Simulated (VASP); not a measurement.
Ni2Ge:

```xyz
6
Lattice="4.0000 0.0000 0.0000 -2.0000 3.4641 0.0000 0.0000 0.0000 5.3000" Properties=species:S:1:pos:R:3 pbc="T T T"
Ni    0.0000    0.0000    2.6500
Ni    0.0000    0.0000    0.0000
Ni    0.0000    2.3094    3.9750
Ni    2.0000    1.1547    1.3250
Ge    2.0000    1.1547    3.9750
Ge    0.0000    2.3094    1.3250
```

The cell was built by a generator and needn't be a form met in nature.

- Program: VASP 6.6.1
- Task: relaxation of cell and atoms
- Functional: PBE
- Potentials or basis: VASP PAW PBE potentials, release 64 (Ni, Ge_d)
- Cutoff: 520 eV
- k mesh: 5 × 5 × 3
- Occupations: gaussian, width 0.15 eV
- Spin: collinear spin, ferromagnetic start
- Starting moments: [1.0, 1.0, 1.0, 1.0, 0.0, 0.0] μB

At the start: pressure -2.8 GPa; volume 12.24 Å³/atom.

Question: How do energy, volume and symmetry change on relaxing?

Answer: Over 6 steps the energy falls by 10.8 meV/atom and the volume is 11.95 Å³/atom (-2.4 %); space group P6_3/mmc (No. 194, to 0.05 Å); moment 0.00 μB per cell.

The path:
```
step  energy change (eV)  largest force (eV/Å)  pressure (GPa)  volume (Å³)
   1              0.0000                0.0000           -2.83        73.44
   2             -0.0528                0.0000            1.78        71.15
   3             -0.0529                0.0000            2.08        71.09
   4             -0.0634                0.0000           -0.58        71.87
   5             -0.0650                0.0000            1.07        71.65
   6             -0.0650                0.0000            0.25        71.71
```

Final structure:
```
CELL_PARAMETERS angstrom
4.02852 0.00000 0.00000
-2.01426 3.48880 0.00000
0.00000 0.00000 5.10189
ATOMIC_POSITIONS crystal
Ni 0.00000 0.00000 0.50000
Ni 0.00000 0.00000 0.00000
Ni 0.33333 0.66667 0.75000
Ni 0.66667 0.33333 0.25000
Ge 0.66667 0.33333 0.75000
Ge 0.33333 0.66667 0.25000
```

Caveat: the k mesh is coarse (spacing up to 0.40 Å⁻¹), so the values aren't converged.

Timing: the PBE cell relaxation behind this (6 atoms in its input) needed 3.3 min (wall time) on one MPI rank of Intel Xeon Platinum 8259CL (Skylake/Cascade Lake). Command: `mpirun -np 1 vasp_std > vasp.out`. The host was shared with other jobs, which can slow a run.
